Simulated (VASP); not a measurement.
# S (Pm-3m) in VASP: single point with PBE

Aim: the single point of S with PBE.

Everything below comes from runs of VASP 6.6.1. Logs are shortened: lines on timing, memory, paths and dates and some standing lists are left out, and cuts for length are marked.

### 1 The structure

It takes space group Pm-3m (No. 221, cubic). Conventional cell: a = 2.580 Å, b = 2.580 Å, c = 2.580 Å, α = 90.00°, β = 90.00°, γ = 90.00°. Around S (site symmetry m-3m) lie 6 S at 2.58 Å.

This isn't the form of S at room conditions, which is orthorhombic, of S8 rings.

### 2 Single point, PBE

INCAR reads:

```
PREC = Accurate
ENCUT = 520
EDIFF = 1E-6
ISMEAR = -1
SIGMA = 0.08
LREAL = False
LASPH = True
NELM = 60
ALGO = Fast
ISIF = 2
LWAVE = False
LCHARG = False
GGA = PE
NBANDS = 9
```

KPOINTS reads:

```
regular mesh
0
Gamma
  16 16 16
```

POSCAR reads:

```
S
1.0
    2.5802925836      0.0000000000      0.0000000000
    0.0000000000      2.5802925836      0.0000000000
    0.0000000000      0.0000000000      2.5802925836
S
1
Direct
    0.0000000000      0.0000000000      0.0000000000
```

Potentials or basis: VASP PAW PBE potentials, release 64 (S).

Started as:

```console
$ cat potpaw_PBE.64/S/POTCAR > POTCAR
$ mpirun -np 1 vasp_std > vasp.out
```

OUTCAR:

```text
PREC = Accurate
   ENCUT = 520
   EDIFF = 1E-6
   ISMEAR = -1
   LREAL = False
   LASPH = True
   NELM = 60
   ISIF = 2
   GGA = PE

 ion  position               nearest neighbor table
   1  0.000  0.000  0.000-

  LATTYP: Found a simple cubic cell.
 ALAT       =     2.5802925836

  Lattice vectors:

 A1 = (   2.5802925836,   0.0000000000,   0.0000000000)
 A2 = (   0.0000000000,   2.5802925836,   0.0000000000)
 A3 = (   0.0000000000,   0.0000000000,   2.5802925836)

Analysis of symmetry for initial positions (statically):
=====================================================================
 Subroutine PRICEL returns:
 Original cell was already a primitive cell.

 Routine SETGRP: Setting up the symmetry group for a
 simple cubic supercell.

 Subroutine GETGRP returns: Found 48 space group operations
 (whereof 48 operations were pure point group operations)
 out of a pool of 48 trial point group operations.

The static configuration has the point symmetry O_h .

Analysis of symmetry for dynamics (positions and initial velocities):
=====================================================================
 Subroutine PRICEL returns:
 Original cell was already a primitive cell.

 Routine SETGRP: Setting up the symmetry group for a
 simple cubic supercell.

 Subroutine GETGRP returns: Found 48 space group operations
 (whereof 48 operations were pure point group operations)
 out of a pool of 48 trial point group operations.

The dynamic configuration has the point symmetry O_h .

 Subroutine INISYM returns: Found 48 space group operations
 (whereof 48 operations are pure point group operations),
 and found     1 'primitive' translations

----------------------------------------------------------------------------------------

                                     Primitive cell

  volume of cell :      17.1794

  direct lattice vectors                    reciprocal lattice vectors
     2.580292584  0.000000000  0.000000000     0.387552949  0.000000000  0.000000000
     0.000000000  2.580292584  0.000000000     0.000000000  0.387552949  0.000000000
     0.000000000  0.000000000  2.580292584     0.000000000  0.000000000  0.387552949

  length of vectors
     2.580292584  2.580292584  2.580292584     0.387552949  0.387552949  0.387552949

  position of ions in fractional coordinates (direct lattice)
     0.000000000  0.000000000  0.000000000

  ion indices of the primitive-cell ions
   primitive index   ion index
                 1           1

----------------------------------------------------------------------------------------

 KPOINTS: regular mesh

Automatic generation of k-mesh.
 Grid dimensions read from file:
 generate k-points for:   16   16   16

 Generating k-lattice:

  Cartesian coordinates                     Fractional coordinates (reciprocal lattice)
     0.024222059  0.000000000  0.000000000     0.062500000  0.000000000  0.000000000
     0.000000000  0.024222059  0.000000000     0.000000000  0.062500000  0.000000000
     0.000000000  0.000000000  0.024222059     0.000000000  0.000000000  0.062500000

  Length of vectors
     0.024222059  0.024222059  0.024222059

  Shift w.r.t. Gamma in fractional coordinates (k-lattice)
     0.000000000  0.000000000  0.000000000

 Subroutine IBZKPT returns following result:
 ===========================================

 Found    165 irreducible k-points:

 Following reciprocal coordinates:
            Coordinates               Weight
  0.000000  0.000000  0.000000      1.000000
  0.062500  0.000000  0.000000      6.000000
  0.125000  0.000000  0.000000      6.000000
  0.187500  0.000000  0.000000      6.000000
  0.250000  0.000000  0.000000      6.000000
  0.312500  0.000000  0.000000      6.000000
[... 16 lines left out ...]
  0.437500  0.125000  0.000000     24.000000
  0.500000  0.125000  0.000000     12.000000
 [... further k-points ...]
   k-points           NKPTS =    165   k-points in BZ     NKDIM =    165   number of bands    NBANDS=      9
   number of dos      NEDOS =    301   number of ions     NIONS =      1
   total plane-waves  NPLWV =   8000
   dimension x,y,z NGX =    20 NGY =   20 NGZ =   20
   dimension x,y,z NGXF=    40 NGYF=   40 NGZF=   40
   ions per type =               1
   NGX,Y,Z   is equivalent  to a cutoff of  12.89, 12.89, 12.89 a.u.
   NGXF,Y,Z  is equivalent  to a cutoff of  25.77, 25.77, 25.77 a.u.
 SYSTEM =  unknown system
   PREC   = accura    normal or accurate (medium, high low for compatibility)
   ISTART =      0    job   : 0-new  1-cont  2-samecut
   ICHARG =      2    charge: 1-file 2-atom 10-const
   ISPIN  =      1    spin polarized calculation?
   LNONCOLLINEAR =      F non collinear calculations
   LSORBIT =      F    spin-orbit coupling
   LASPH  =      T    aspherical Exc in radial PAW
   ENCUT  =  520.0 eV  38.22 Ry    6.18 a.u.   4.80  4.80  4.80*2*pi/ulx,y,z
   NELM   =     60;   NELMIN=  2; NELMDL= -5     # of ELM steps
   EDIFF  = 0.1E-05   stopping-criterion for ELM
   LREAL  =      F    real-space projection
   EDIFFG = 0.1E-04   stopping-criterion for IOM
   NSW    =      0    number of steps for IOM
   IBRION =     -1    ionic relax: 0-MD 1-quasi-New 2-CG
   NFREE  =      0    steps in history (QN), initial steepest desc. (CG)
   ISIF   =      2    stress and relaxation
   ISYM   =      2    0-nonsym 1-usesym 2-fastsym
   POTIM  = 0.5000    time-step for ionic-motion
   TEBEG  =    0.0;   TEEND  =   0.0 temperature during run
   PSTRESS=    0.0 pullay stress
   NELECT =       6.0000    total number of electrons
   NUPDOWN=      -1.0000    fix difference up-down
   EMIN   =  10.00;   EMAX   =-10.00  energy-range for DOS
   EFERMI =   0.00;   METHOD = LEGACY
   ISMEAR =    -1;   SIGMA  =   0.08  broadening in eV -4-tet -1-fermi 0-gaus
   EFERMI_NEDOS =   21; number of points for ismear=-14 and -15
   IALGO  =     68    algorithm
   IMIX   =      4    mixing-type and parameters
     AMIX     =   0.40;   BMIX     =  1.00
     AMIX_MAG =   1.60;   BMIX_MAG =  1.00
  volume/ion in A,a.u.               =      17.18       115.93
  Fermi-wavevector in a.u.,A,eV,Ry     =   1.152895  2.178655 18.084403  1.329166
  Thomas-Fermi vector in A             =   2.289542
   LORBIT       =      0    0 simple, 1 ext, 2 COOP (PROOUT), +10 PAW based schemes
   GGA     = PE    functional components
   LHFCALC =     F    Hartree Fock is set to
   AEXX    =    0.0000 exact exchange contribution
   IVDW    =     0    specifies the selected vdW correction
   LEPSILON=     F    determine dielectric tensor
   LRPA    =     F    only Hartree local field effects (RPA)
 non-spin polarized calculation
 RMM-DIIS sequential band-by-band and
  energy-cutoff  :      520.00
  volume of cell :       17.18
 maximum number of plane-waves:       480
 NGX is ok and might be reduce to    20
   NGX =  9   NGY =  9   NGZ =  9

 number of electron       5.9999999 magnetization

 Free energy of the ion-electron system (eV)
  ---------------------------------------------------
  ext. energy  EPLUGINS =         0.00000000
  ---------------------------------------------------
  free energy    TOTEN  =        -3.51640068 eV

  energy without entropy =       -3.50807310  energy(sigma->0) =       -3.51223689

 E-fermi :   6.9037     XC(G=0): -10.5620

 val. band max:        6.8689131456   @ k =   0.5000   0.4375   0.2500
 cond. band min:       6.9632350294   @ k =   0.5000   0.5000   0.2500
 fundamental gap:      0.0943218839
 Fermi energy:         6.9037032630

 k-point     1 :       0.0000    0.0000    0.0000
  band No.  band energies     occupation
      1      -9.9876      2.00000
      2       8.4546      0.00000
      3       8.4546      0.00000
      4       8.4546      0.00000
      5      14.3654      0.00000
      6      14.3654      0.00000
      7      17.3095      0.00000
      8      28.6266      0.00000
      9      28.6266      0.00000

 k-point     2 :       0.0625    0.0000    0.0000
  band No.  band energies     occupation
      1      -9.9188      2.00000
      2       7.7579      0.00005
      3       8.5009      0.00000
      4       8.5009      0.00000
      5      14.4244      0.00000
      6      14.9715      0.00000
      7      17.5787      0.00000
      8      28.0509      0.00000
      9      28.0544      0.00000

 k-point     3 :       0.1250    0.0000    0.0000
  band No.  band energies     occupation
      1      -9.7147      2.00000
      2       6.2566      1.99939
      3       8.6363      0.00000
      4       8.6363      0.00000
      5      14.5978      0.00000
      6      16.0037      0.00000
      7      18.5627      0.00000
      8      26.7590      0.00000
      9      26.7591      0.00000

 k-point     4 :       0.1875    0.0000    0.0000
  band No.  band energies     occupation
      1      -9.3829      2.00000
      2       4.5635      2.00000
      3       8.8500      0.00000
      4       8.8500      0.00000
      5      14.8741      0.00000
      6      16.7856      0.00000
      7      20.2405      0.00000
      8      25.2804      0.00000
      9      25.2804      0.00000

 k-point     5 :       0.2500    0.0000    0.0000
  band No.  band energies     occupation
      1      -8.9394      2.00000
      2       2.9122      2.00000
      3       9.1219      0.00000
      4       9.1219      0.00000
      5      15.2309      0.00000
      6      17.4754      0.00000
      7      21.9817      0.00000
      8      23.8617      0.00000
      9      23.8617      0.00000

 k-point     6 :       0.3125    0.0000    0.0000
  band No.  band energies     occupation
      1      -8.4156      2.00000
      2       1.4118      2.00000
      3       9.4198      0.00000
      4       9.4198      0.00000
      5      15.6304      0.00000
      6      18.2208      0.00000
      7      22.6257      0.00000
      8      22.6257      0.00000
      9      23.0141      0.00000
[... 169 lines left out ...]
 k-point    21 :       0.3125    0.1250    0.0000
  band No.  band energies     occupation
      1      -8.1442      2.00000
      2       1.6491      2.00000
      3       7.4201      0.00314
      4       9.5916      0.00000
      5      16.7551      0.00000
      6      18.5412      0.00000
      7      20.8089      0.00000
      8      22.8310      0.00000
      9      24.5145      0.00000

 k-point    22 :       0.3750    0.1250    0.0000
  band No.  band energies     occupation
      1      -7.6016      2.00000
      2       0.3990      2.00000
      3       7.7647      0.00004
      4       9.8662      0.00000
      5      17.1847      0.00000
      6      17.9640      0.00000
      7      21.1219      0.00000
      8      21.8748      0.00000
      9      24.5558      0.00000

 k-point    23 :       0.4375    0.1250    0.0000
  band No.  band energies     occupation
      1      -7.1551      2.00000
      2      -0.4771      2.00000
      3       8.0217      0.00000
      4      10.0655      0.00000
      5      17.3725      0.00000
      6      17.5875      0.00000
      7      21.2597      0.00000
      8      21.6145      0.00000
      9      24.0163      0.00000

 k-point    24 :       0.5000    0.1250    0.0000
  band No.  band energies     occupation
      1      -6.9737      2.00000
      2      -0.8025      2.00000
      3       8.1182      0.00000
      4      10.1390      0.00000
      5      17.2147      0.00000
      6      17.6734      0.00000
      7      21.0466      0.00000
      8      21.9054      0.00000
      9      23.6692      0.00000

 [... further k-points ...]

------------------------ aborting loop because EDIFF is reached ----------------------------------------

  FORCE on cell =-STRESS in cart. coord.  units (eV):
  Direction    XX          YY          ZZ          XY          YZ          ZX
  --------------------------------------------------------------------------------------
  -------------------------------------------------------------------------------------
  Total       -0.0129420     -0.0129420     -0.0129420     -0.0000000      0.0000000     -0.0000000
  in kB       -1.2069896     -1.2069896     -1.2069896     -0.0000000      0.0000000     -0.0000000
  external PRESSURE =      -1.2069896 kB  Pullay stress =       0.0000000 kB

 VOLUME and BASIS-vectors are now :
 -----------------------------------------------------------------------------
  energy-cutoff  :      520.00
  volume of cell :       17.18
      direct lattice vectors                 reciprocal lattice vectors
     2.580292584  0.000000000  0.000000000     0.387552949  0.000000000  0.000000000
     0.000000000  2.580292584  0.000000000     0.000000000  0.387552949  0.000000000
     0.000000000  0.000000000  2.580292584     0.000000000  0.000000000  0.387552949

 POSITION                                       TOTAL-FORCE (eV/Angst)
 -----------------------------------------------------------------------------------
      0.00000      0.00000      0.00000         0.000000      0.000000      0.000000
 -----------------------------------------------------------------------------------
    total drift:                               -0.000000     -0.000000      0.000000

  FREE ENERGIE OF THE ION-ELECTRON SYSTEM (eV)
  ---------------------------------------------------
  free  energy   TOTEN  =        -3.5164006787 eV

  energy  without entropy=       -3.5080731019  energy(sigma->0) =       -3.51223689
```

Wall time 16 s (1 thread of Intel Xeon Platinum 8488C (Sapphire Rapids), shared host); peak memory 0.13 GiB.

Results:

```
Free energy            : -3.5164 eV
Pressure               : -0.1 GPa
Band gap on the k mesh : none (metal or under the smearing width)
```

Levels at points of the mesh, in eV from the Fermi level:
```tsv
k point	band 1	band 2	band 3	band 4	band 5	band 6	band 7
(0.00, 0.00, 0.00)	-16.89	1.55	1.55	1.55	7.46	7.46	10.41
(0.50, 0.00, 0.00)	-14.15	-7.95	3.07	3.07	9.50	13.71	13.92
(0.50, 0.50, 0.00)	-11.39	-5.68	-5.68	2.75	4.42	14.00	15.86
(0.50, 0.50, 0.50)	-8.50	-3.71	-3.71	-3.71	5.85	5.85	5.85
```
